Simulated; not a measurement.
# C: a trial structure relaxed

Aim: relax a trial structure of C and see where it ends.

Program: an electronic-structure code. Level of theory: DFT PBE, scalar-relativistic, plane waves, PAW. These are calculated values, not measurements.

### Step 1. The starting structure

Symmetry: C222, No. 21, orthorhombic system. Conventional cell: a = 2.957 Å, b = 6.694 Å, c = 2.412 Å, α = 90.00°, β = 90.00°, γ = 90.00°. C (site symmetry 222) has 4 C at 1.52 Å as nearest neighbours. C (site symmetry 1) is surrounded by 4 C at 1.45 to 1.58 Å.

As a file:

```cif
data_structure
_symmetry_space_group_name_H-M 'C222'
_symmetry_Int_Tables_number 21
_cell_length_a 2.9568
_cell_length_b 6.6940
_cell_length_c 2.4120
_cell_angle_alpha 90.000
_cell_angle_beta 90.000
_cell_angle_gamma 90.000
_cell_volume 47.74
loop_
_atom_site_label
_atom_site_type_symbol
_atom_site_symmetry_multiplicity
_atom_site_Wyckoff_symbol
_atom_site_fract_x
_atom_site_fract_y
_atom_site_fract_z
_atom_site_occupancy
C1 C 2 b 0.50000 0.00000 0.00000 1
C2 C 8 l 0.64814 0.35898 0.24056 1
```

Recipe of the guess: 4-connected net of one element (C222, No. 21). The dimensions are guesses.

### Step 2. The guess as it stands, on a coarse mesh

input.yaml reads:

```yaml
crystal:
  lattice:
    - [1.47838292, -3.34698512, 0.0]
    - [1.47838292, 3.34698512, 0.0]
    - [0.0, 0.0, 2.41203309]
  atoms:
    - { symbol: C, position: [0.5, 0.5, 0.0] }
    - { symbol: C, position: [0.28915799, 0.007119, 0.24056298] }
    - { symbol: C, position: [0.71084201, 0.992881, 0.24056298] }
    - { symbol: C, position: [0.992881, 0.71084201, 0.75943702] }
    - { symbol: C, position: [0.007119, 0.28915799, 0.75943702] }
basis:
  ecutwfc: 420
kpoints:
  mp_grid: { grid: [6, 6, 8] }
hamiltonian:
  xc: pbe
scf:
  occupations: { method: gaussian, width: 0.1 }
  lower_state_search: "off"
output:
  forces: true
  stress: true
  eigenvalues: true
```

The run is started by

```sh
$ dft run input.yaml --threads 1 --pin off --max-ram 2560MiB --backend cpu --events-out ev --progress --plain --runs-dir out
```

Output (excerpt; [...] marks lines left out):

```text
Warning: RAYON_NUM_THREADS=1 ignored (pool sized by the plan → 1); use --threads N
[...]
Pseudopotentials: kind: paw
Pseudopotential: C, paw, valence charge 4, recommended cutoff 420 eV (normal), C.paw
Functional definition: PBE
[...]
Crystal: 5 atoms, lattice volume = 23.870 Å³
Basis set: ecut = 420 eV, 447 PW (Γ), exchange–correlation on 50×50×36 points (8 copies of the dense FFT grid, shifted against one another)
Bands: 15, of which v1, the nominal top of the filled ones, is band 10 counted from 1 (9 counted from 0)
Symmetry: 4 space group operations
Space group: C222 (ITA 21), of the structure as read, at distance tolerance 2.9e-5 Å
k-points: 65 of 288 (time reversal used)
[...]
SCF iter   1: F=—  HF=-1247.938431 eV  |F-HF|=—  |Δ(HF+E_count)|=         —  Δρ=1.16e-2  dr2=2.37e-2  ethr=1.77e-3  ⟨swp⟩=5.7  Hψ=5690  notcnv=0
[...]
SCF iter   6: F=-1247.932727 eV  HF=-1247.932727 eV  |F-HF|=4.78e-10  |Δ(HF+E_count)|=   3.57e-8  Δρ=2.78e-6  dr2=4.58e-10  ethr=1.67e-10  ⟨swp⟩=3.0  Hψ=3624  notcnv=0
[...]
SCF converged after 6 iterations
Free energy (F): -1247.932727 eV
[...]
E sigma→0 (E₀):  -1247.932727 eV
Fermi energy:    17.231058 eV
[...]
--- Forces (eV/Å), atoms counted from 1 ---
  atom   1  C      0.00000000     0.00000000    -0.00000000
  atom   2  C      0.93175250    -4.53768033     0.29518146
  atom   3  C     -0.93175250     4.53768033     0.29518146
  atom   4  C     -0.93175250    -4.53768033    -0.29518146
  atom   5  C      0.93175250     4.53768033    -0.29518146
[...]
--- Stress (GPa, compression-positive) ---
       47.877322      -0.000000       0.000000
       -0.000000     110.846463       0.000000
        0.000000       0.000000     108.197450
  P = ⅓ Tr σ = 88.9737 GPa (889.737 kbar)
--- Band table (eV; the first three rows and the last of 65) ---
  k-point 0: bands = ["-7.2162", "3.0092", "3.2592", "7.1889", "8.3823", "8.7308", "9.1153", "10.4733", "15.3999", "15.4104", "21.5300", "25.6769", "25.7654", "26.9563"]
[...]
```

Wall time 1.5 s (1 thread of Intel Xeon Platinum 8488C (Sapphire Rapids), shared host); peak memory 0.36 GiB.

The probe gives pressure 89.0 GPa, largest force 4.64 eV/Å, gap on this mesh 2.56 eV. A cheap, loose relaxation comes first.

### Step 3. Rough relaxation on the coarse mesh

Edit input.yaml of step 2 so:

```diff
@@ -24 +24,6 @@
   eigenvalues: true
+relax:
+  adjacent_minimum: "off"
+  f_tol: 0.04
+  max_steps: 70
+  cell: { stress_tol: 0.4 }
```

The run is started by

```sh
$ dft run input.yaml --threads 1 --pin off --max-ram 2560MiB --backend cpu --events-out ev --progress --plain --runs-dir out
```

Output:

```text
Warning: RAYON_NUM_THREADS=1 ignored (pool sized by the plan → 1); use --threads N
Engine: dft, x86_64-unknown-linux-gnu
[... 3 set-up lines as earlier in the session ...]
  parameter kappa = 0.804
  parameter beta = 0.06672455060314922
  exchange = pbe_x(kappa = kappa, mu = beta*pi^2/3)
  correlation = pbe_c(beta = beta)
Crystal: 5 atoms, lattice volume = 23.870 Å³
Basis set: ecut = 420 eV, 447 PW (Γ), exchange–correlation on 50×50×36 points (8 copies of the dense FFT grid, shifted against one another)
Bands: 15, of which v1, the nominal top of the filled ones, is band 10 counted from 1 (9 counted from 0)
[... 2 set-up lines as earlier in the session ...]
k-points: 65 of 288 (time reversal used)
Non-local potential: C, projectors of the file, l = 0: 2, l = 1: 2, l = 2: 1
PAW form: soft (Blöchl's): semilocal exchange-correlation on the pseudo side does not see the compensation charge
PAW one-centre angular grid: C, 110 points (default); XC on 64 Gauss nodes
Initial density: superposition of atomic densities (neutral atoms: chi_scale 0, normalization atom), corrected by the library's trained network
Initial wavefunctions: pseudopotential atomic-orbital guess
Functional: x = pbe(κ = 0.804, μ = 0.2195149727645171), c = pbe(β = 0.06672455060314922)
SCF iter   1: F=—  HF=-1247.938431 eV  |F-HF|=—  |Δ(HF+E_count)|=         —  Δρ=1.16e-2  dr2=2.37e-2  ethr=1.77e-3  ⟨swp⟩=5.7  Hψ=5690  notcnv=0
preconditioner: auto → none  [insulator: Δε(μ)=2.567 eV  Ē_g=17.121 eV  σ=0.100 eV  W_gap=1.00  n_scr=8 (ndim 8)  ℏωp=34.0 eV  f_vac=0.000  D(μ)=0.00/eV (n_scr^D=0)  ε∞_Penn≈4.9]
SCF iter   2: F=—  HF=-1247.932315 eV  |F-HF|=—  |Δ(HF+E_count)|=   6.12e-3  Δρ=4.40e-3  dr2=1.62e-3  ethr=1.19e-4  ⟨swp⟩=2.2  Hψ=1953  notcnv=0  defer=1
SCF iter   3: F=—  HF=-1247.932646 eV  |F-HF|=—  |Δ(HF+E_count)|=   3.31e-4  Δρ=1.63e-3  dr2=2.04e-4  ethr=8.08e-6  ⟨swp⟩=1.0  Hψ=920  notcnv=0  defer=1
SCF iter   4: F=—  HF=-1247.932734 eV  |F-HF|=—  |Δ(HF+E_count)|=   8.88e-5  Δρ=1.35e-4  dr2=1.28e-6  ethr=1.02e-6  ⟨swp⟩=2.2  Hψ=1529  notcnv=0  defer=1
SCF iter   5: F=—  HF=-1247.932727 eV  |F-HF|=—  |Δ(HF+E_count)|=   7.64e-6  Δρ=2.36e-5  dr2=3.33e-8  ethr=6.41e-9  ⟨swp⟩=2.6  Hψ=1539  notcnv=0  defer=1
SCF iter   6: F=-1247.932727 eV  HF=-1247.932727 eV  |F-HF|=4.79e-10  |Δ(HF+E_count)|=   3.56e-8  Δρ=2.78e-6  dr2=4.57e-10  ethr=1.67e-10  ⟨swp⟩=6.6  Hψ=4259  notcnv=0
SCF 1 converged in 6 iterations: F = -1247.932727 eV  dr2 = 4.57e-10
relax step   1: F+E_penalty+E_count = -1247.93272684 eV  Δ(F+E_penalty+E_count) = +0.000e0 eV  max|allowed force component| = 4.538e0 eV/Å  Δτ_max = 0.0000 Å  P = +88.974 GPa  Ω = 23.870 Å³  (6 SCF iters, dr2 threshold 1.00e-7 eV, accepted)
Crystal: 5 atoms, lattice volume = 25.825 Å³
Basis set: ecut = 420 eV, 515 PW (Γ), exchange–correlation on 50×50×36 points (8 copies of the dense FFT grid, shifted against one another)
Initial density: handed on by an earlier stage of this run
Initial wavefunctions: those handed on with the density
iter 1 solved again at ethr=8.45e-4 eV; its pass at ethr=3.10e-3 eV (dr2=1.69e-1 eV) is discarded
SCF iter   1: F=—  HF=-1249.405221 eV  |F-HF|=—  |Δ(HF+E_count)|=         —  Δρ=2.83e-2  dr2=1.67e-1  ethr=8.45e-4  ⟨swp⟩=1.0  Hψ=7828  notcnv=0
preconditioner: auto → none  [insulator: Δε(μ)=3.306 eV  Ē_g=16.378 eV  σ=0.100 eV  W_gap=1.00  n_scr=8 (ndim 8)  ℏωp=32.7 eV  f_vac=0.000  D(μ)=0.00/eV (n_scr^D=0)  ε∞_Penn≈5.0]
SCF iter   2: F=—  HF=-1249.361875 eV  |F-HF|=—  |Δ(HF+E_count)|=   4.33e-2  Δρ=1.08e-2  dr2=1.80e-2  ethr=8.35e-4  ⟨swp⟩=2.6  Hψ=1744  notcnv=0
SCF iter   3: F=—  HF=-1249.359565 eV  |F-HF|=—  |Δ(HF+E_count)|=   2.31e-3  Δρ=2.66e-3  dr2=9.59e-4  ethr=9.01e-5  ⟨swp⟩=2.0  Hψ=1654  notcnv=0
SCF iter   4: F=—  HF=-1249.359610 eV  |F-HF|=—  |Δ(HF+E_count)|=   4.45e-5  Δρ=4.76e-4  dr2=1.86e-5  ethr=4.80e-6  ⟨swp⟩=2.8  Hψ=1630  notcnv=0
SCF iter   5: F=—  HF=-1249.359622 eV  |F-HF|=—  |Δ(HF+E_count)|=   1.29e-5  Δρ=7.55e-5  dr2=4.21e-7  ethr=9.31e-8  ⟨swp⟩=2.4  Hψ=1631  notcnv=0
SCF iter   6: F=-1249.359623 eV  HF=-1249.359623 eV  |F-HF|=6.00e-9  |Δ(HF+E_count)|=   4.27e-7  Δρ=8.42e-6  dr2=5.08e-9  ethr=2.11e-9  ⟨swp⟩=3.0  Hψ=4027  notcnv=0
SCF 2 converged in 6 iterations: F = -1249.359623 eV  dr2 = 5.08e-9
relax step   2: F+E_penalty+E_count = -1249.35962290 eV  Δ(F+E_penalty+E_count) = -1.427e0 eV  max|allowed force component| = 2.024e0 eV/Å  Δτ_max = 0.0420 Å  P = +35.193 GPa  Ω = 25.825 Å³  energy of the carried Pulay correction = -1.159e-2 eV  (6 SCF iters, dr2 threshold 5.00e-7 eV, accepted)
Crystal: 5 atoms, lattice volume = 27.046 Å³
Basis set: ecut = 420 eV, 539 PW (Γ), exchange–correlation on 50×50×36 points (8 copies of the dense FFT grid, shifted against one another)
iter 1 solved again at ethr=1.19e-3 eV; its pass at ethr=3.10e-3 eV (dr2=2.37e-1 eV) is discarded
SCF iter   1: F=—  HF=-1249.527549 eV  |F-HF|=—  |Δ(HF+E_count)|=         —  Δρ=3.46e-2  dr2=2.38e-1  ethr=1.19e-3  ⟨swp⟩=1.0  Hψ=8166  notcnv=0
preconditioner: auto → none  [insulator: Δε(μ)=2.774 eV  Ē_g=15.875 eV  σ=0.100 eV  W_gap=1.00  n_scr=8 (ndim 8)  ℏωp=31.9 eV  f_vac=0.000  D(μ)=0.00/eV (n_scr^D=0)  ε∞_Penn≈5.0]
SCF iter   2: F=—  HF=-1249.456794 eV  |F-HF|=—  |Δ(HF+E_count)|=   7.08e-2  Δρ=1.27e-2  dr2=2.04e-2  ethr=1.19e-3  ⟨swp⟩=2.3  Hψ=1741  notcnv=0
SCF iter   3: F=—  HF=-1249.453959 eV  |F-HF|=—  |Δ(HF+E_count)|=   2.84e-3  Δρ=3.50e-3  dr2=1.26e-3  ethr=1.02e-4  ⟨swp⟩=1.8  Hψ=1616  notcnv=0  defer=1
SCF iter   4: F=—  HF=-1249.454038 eV  |F-HF|=—  |Δ(HF+E_count)|=   7.96e-5  Δρ=4.30e-4  dr2=1.58e-5  ethr=6.30e-6  ⟨swp⟩=2.2  Hψ=1624  notcnv=0  defer=1
SCF iter   5: F=—  HF=-1249.454037 eV  |F-HF|=—  |Δ(HF+E_count)|=   1.36e-6  Δρ=7.48e-5  dr2=4.98e-7  ethr=7.92e-8  ⟨swp⟩=2.1  Hψ=1521  notcnv=0  defer=1
SCF iter   6: F=-1249.454037 eV  HF=-1249.454037 eV  |F-HF|=9.12e-10  |Δ(HF+E_count)|=   2.86e-7  Δρ=7.60e-6  dr2=6.98e-9  ethr=2.49e-9  ⟨swp⟩=3.3  Hψ=4167  notcnv=0
SCF 3 converged in 6 iterations: F = -1249.454037 eV  dr2 = 6.98e-9
relax step   3: F+E_penalty+E_count = -1249.45403708 eV  Δ(F+E_penalty+E_count) = -9.441e-2 eV  max|allowed force component| = 1.841e0 eV/Å  Δτ_max = 0.0576 Å  P = +18.547 GPa  Ω = 27.046 Å³  energy of the carried Pulay correction = -1.838e-2 eV  (6 SCF iters, dr2 threshold 5.00e-7 eV, accepted)
[... 12 lines left out ...]
relax step   4: F+E_penalty+E_count = -1249.71398367 eV  Δ(F+E_penalty+E_count) = -2.599e-1 eV  max|allowed force component| = 2.381e-1 eV/Å  Δτ_max = 0.0222 Å  P = +6.114 GPa  Ω = 27.456 Å³  energy of the carried Pulay correction = -2.059e-2 eV  (6 SCF iters, dr2 threshold 5.00e-7 eV, accepted)
[... 11 lines left out ...]
relax step   5: F+E_penalty+E_count = -1249.72194358 eV  Δ(F+E_penalty+E_count) = -7.960e-3 eV  max|allowed force component| = 1.983e-1 eV/Å  Δτ_max = 0.0091 Å  P = +0.062 GPa  Ω = 27.879 Å³  energy of the carried Pulay correction = -2.283e-2 eV  (6 SCF iters, dr2 threshold 5.00e-7 eV, accepted)
[... 12 lines left out ...]
relax step   6: F+E_penalty+E_count = -1249.72353668 eV  Δ(F+E_penalty+E_count) = -1.593e-3 eV  max|allowed force component| = 1.306e-2 eV/Å  Δτ_max = 0.0043 Å  P = -0.179 GPa  Ω = 27.880 Å³  energy of the carried Pulay correction = -2.284e-2 eV  (6 SCF iters, dr2 threshold 5.00e-7 eV, accepted)
[... 12 lines left out ...]
relax step   7: F+E_penalty+E_count = -1249.77962515 eV  Δ(F+E_penalty+E_count) = -5.609e-2 eV  max|allowed force component| = 1.219e-2 eV/Å  Δτ_max = 0.0000 Å  P = +2.488 GPa  Ω = 27.880 Å³  stress off target by 2.87e0 GPa  SCF on the basis re-selected at this cell (its energy is not comparable with the rows above)  (6 SCF iters)
[... 14 lines left out ...]
relax step   8: F+E_penalty+E_count = -1249.77992593 eV  Δ(F+E_penalty+E_count) = -3.008e-4 eV  max|allowed force component| = 3.846e-3 eV/Å  Δτ_max = 0.0011 Å  P = +0.182 GPa  Ω = 28.042 Å³  energy of the carried Pulay correction = -1.122e-3 eV  (6 SCF iters, dr2 threshold 5.00e-7 eV, accepted)
iter 1 solved again at ethr=1.73e-8 eV; its pass at ethr=3.10e-3 eV (dr2=3.45e-6 eV) is discarded
SCF iter   1: F=—  HF=-1249.780932 eV  |F-HF|=—  |Δ(HF+E_count)|=         —  Δρ=4.91e-5  dr2=9.35e-8  ethr=1.73e-8  ⟨swp⟩=3.2  Hψ=8185  notcnv=0
preconditioner: auto → none  [insulator: Δε(μ)=3.470 eV  Ē_g=15.470 eV  σ=0.100 eV  W_gap=1.00  n_scr=8 (ndim 8)  ℏωp=31.4 eV  f_vac=0.000  D(μ)=0.00/eV (n_scr^D=0)  ε∞_Penn≈5.1]
SCF iter   2: F=—  HF=-1249.780947 eV  |F-HF|=—  |Δ(HF+E_count)|=   1.46e-5  Δρ=2.44e-5  dr2=2.11e-8  ethr=4.67e-10  ⟨swp⟩=2.5  Hψ=1599  notcnv=0
iter 3 did not close the SCF: its close was put off for the readings that it lacked (scf_convergence_deferred on its scf_iter line)
SCF iter   3: F=-1249.780947 eV  HF=-1249.780947 eV  |F-HF|=1.88e-10  |Δ(HF+E_count)|=   5.73e-8  Δρ=1.35e-6  dr2=8.94e-11  ethr=1.05e-10  ⟨swp⟩=2.3  Hψ=1626  notcnv=0
iter 4 did not close the SCF: its close was put off for the readings that it lacked (scf_convergence_deferred on its scf_iter line)
SCF iter   4: F=-1249.780947 eV  HF=-1249.780947 eV  |F-HF|=4.55e-13  |Δ(HF+E_count)|=  1.93e-10  Δρ=1.02e-7  dr2=1.89e-12  ethr=1.00e-12  ⟨swp⟩=2.7  Hψ=1650  notcnv=0
iter 5 did not close the SCF: its close was put off for the readings that it lacked (scf_convergence_deferred on its scf_iter line)
SCF iter   5: F=-1249.780947 eV  HF=-1249.780947 eV  |F-HF|=0.00e0  |Δ(HF+E_count)|=  4.55e-13  Δρ=2.33e-8  dr2=1.41e-13  ethr=1.00e-12  ⟨swp⟩=1.0  Hψ=975  notcnv=0
iter 6 did not close the SCF: its close was put off for the readings that it lacked (scf_convergence_deferred on its scf_iter line)
SCF iter   6: F=-1249.780947 eV  HF=-1249.780947 eV  |F-HF|=4.55e-13  |Δ(HF+E_count)|=  4.55e-13  Δρ=7.18e-9  dr2=1.07e-14  ethr=1.00e-12  ⟨swp⟩=1.0  Hψ=975  notcnv=0
SCF iter   7: F=-1249.780947 eV  HF=-1249.780947 eV  |F-HF|=4.55e-13  |Δ(HF+E_count)|=  4.55e-13  Δρ=2.21e-9  dr2=4.31e-16  ethr=1.00e-12  ⟨swp⟩=1.0  Hψ=2220  notcnv=0
SCF 9 converged in 7 iterations: F = -1249.780947 eV  dr2 = 4.31e-16
relax step   9: F+E_penalty+E_count = -1249.78094689 eV  Δ(F+E_penalty+E_count) = -1.021e-3 eV  max|allowed force component| = 3.925e-3 eV/Å  Δτ_max = 0.0000 Å  P = +0.207 GPa  Ω = 28.042 Å³  stress off target by 3.10e-1 GPa  SCF on the basis re-selected at this cell (its energy is not comparable with the rows above)  (7 SCF iters)
basis re-selected at this cell: Δ(F+E_penalty+E_count) = -1.021e-3 eV, ΔP = +0.025 GPa vs the last step (what re-selecting the basis moved, of the pressure what is left beyond the Pulay correction that the steps carried, after the strain that the cell walked since its last selection, with what the two solves' SCF thresholds leave and, on support functions, any second-order correction that the steps lacked; it is no measure of the basis error at this ecutwfc). This SCF's stress stands 3.10e-1 GPa from its target on what of the cell is left free (relax.cell.stress_tol is 4.00e-1 GPa) and its largest allowed force component is 3.93e-3 eV/Å (relax.f_tol is 4.00e-2 eV/Å): within both
SCF converged after 7 iterations
Free energy (F): -1249.780947 eV
Harris-Foulkes:  -1249.780947 eV  (|F-HF|=4.55e-13)
Internal energy: -1249.780947 eV  (E = F + TS)
E sigma→0 (E₀):  -1249.780947 eV
Fermi energy:    14.604170 eV
--- Per-component energies (eV) ---
  E_band       = 97.647966
  E_kinetic    = 453.917856
  E_local      = -267.700866  (includes V_loc(G=0)·N_el)
  E_nonlocal   = 133.305397
  E_hartree    = 55.142748
  E_xc         = -241.972573
  E_vxc        = -300.382956  (∫ρ·V_xc dr)
  E_paw        = -494.896587  (= ΣΔE_a)
  E_vpaw       = -31.777002  (= ΣTr[D̂ρ^β])
  E_aug_tail   = 0.000039  (compensation charges beyond the density's cutoff)
  E_ewald      = -887.576962
  E_smearing   = -0.000000  (= −TS)
  E_closure    = 0.000000  (closes the sum)
  Σ components = -1249.780947   (vs F -1249.780947, Δ=0.00e0)
--- Forces (eV/Å), atoms counted from 1 ---
  atom   1  C      0.00000000     0.00000000    -0.00000000
  atom   2  C      0.00392535     0.00006403    -0.00186359
  atom   3  C     -0.00392535    -0.00006403    -0.00186359
  atom   4  C     -0.00392535     0.00006403     0.00186359
  atom   5  C      0.00392535    -0.00006403     0.00186359
  max |Σ_I F_I| component: 4.16e-16 eV/Å
--- Stress (GPa, compression-positive) ---
        0.309968      -0.000000       0.000000
       -0.000000       0.261144       0.000000
        0.000000       0.000000       0.050287
  P = ⅓ Tr σ = 0.2071 GPa (2.071 kbar)
--- Band table (eV; the first three rows and the last of 65) ---
  k-point 0: bands = ["-8.0799", "0.6283", "1.1438", "5.4536", "6.2299", "6.6805", "7.2706", "8.1390", "12.2694", "12.5483", "17.0734", "21.3772", "22.0667", "22.2978", "22.5255"]
  k-point 1: bands = ["-7.8108", "0.8494", "1.3546", "4.4672", "6.4223", "6.8316", "7.0484", "8.2001", "11.2959", "12.3055", "17.9347", "20.6627", "20.8779", "21.7254", "22.6966"]
  k-point 2: bands = ["-7.0166", "1.3035", "1.4940", "2.7417", "6.9096", "7.2137", "7.2316", "8.4996", "9.3418", "10.8730", "18.1485", "18.8550", "19.7835", "20.4934", "23.4646"]
  k-point 64: bands = ["-2.8941", "-2.1459", "-1.1364", "1.4556", "7.0713", "7.0979", "8.9111", "9.0263", "10.8659", "11.2594", "17.7507", "19.1185", "19.5338", "21.6050", "22.0169"]
--- Relaxed structure (7 steps of the walk, 7 accepted, 2 SCFs on fresh bases) ---
  F+E_penalty+E_count = -1249.78094689 eV   max|allowed force component| = 3.925e-3 eV/Å   (the final SCF, on the basis selected at the relaxed cell)
  cell:  # Å, volume = 28.0423 Å³
    - [1.5082752602251395, -3.590339404236657, -2.715648858250947e-17]
    - [1.5082752602251395, 3.590339404236657, 2.715648858250947e-17]
    - [9.680333935452393e-34, 1.9570552817163418e-17, 2.5892095075838477]
  atoms:
    - { symbol: C, position: [0.5, 0.5, 1.348491664953286e-19] }
    - { symbol: C, position: [0.3018624707418369, -0.004581311154110452, 0.23631298898690054] }
    - { symbol: C, position: [0.6981375292581631, 1.0045813111541104, 0.23631298898690056] }
    - { symbol: C, position: [1.0045813111541104, 0.6981375292581631, 0.7636870110130994] }
    - { symbol: C, position: [-0.0045813111541104495, 0.3018624707418369, 0.7636870110130994] }
```

Run time: 18 s. Hardware: 1 thread of Intel Xeon Platinum 8488C (Sapphire Rapids), shared host; peak memory 0.39 GiB.

Relaxation path:

| step | E - E(step 1) (eV/cell) | largest force component (eV/Å) | pressure (GPa) | volume (Å³) |
| --- | --- | --- | --- | --- |
| 1 | 0.0000 | 4.5377 | 88.97 | 23.87 |
| 2 | -1.4269 | 2.0240 | 35.19 | 25.82 |
| 3 | -1.5213 | 1.8413 | 18.55 | 27.05 |
| 4 | -1.7813 | 0.2381 | 6.11 | 27.46 |
| 5 | -1.7892 | 0.1983 | 0.06 | 27.88 |
| 6 | -1.7908 | 0.0131 | -0.18 | 27.88 |
| 7 | -1.8469 | 0.0122 | 2.49 | 27.88 |
| 8 | -1.8472 | 0.0038 | 0.18 | 28.04 |
| 9 | -1.8482 | 0.0039 | 0.21 | 28.04 |

Step 1 is the start. Steps 7, 9 each repeat the geometry before them on a plane-wave basis chosen anew, so the energy can jump there without any move.

Lengths and angles in the start's conventional setting:

|  | before | after | change |
| --- | --- | --- | --- |
| a (Å) | 2.957 | 3.017 | +2.0 % |
| b (Å) | 6.694 | 7.181 | +7.3 % |
| c (Å) | 2.412 | 2.589 | +7.3 % |
| volume (Å³/atom) | 4.77 | 5.61 | +17.5 % |
| shortest distance (Å) | 1.454 | 1.517 | +4.3 % |
| space group (0.01 Å) | C222 | C222 | same |

The run keeps the 4 symmetry operations of the start, so it could not have lowered the symmetry.

(Continued in part 2 of 2.)
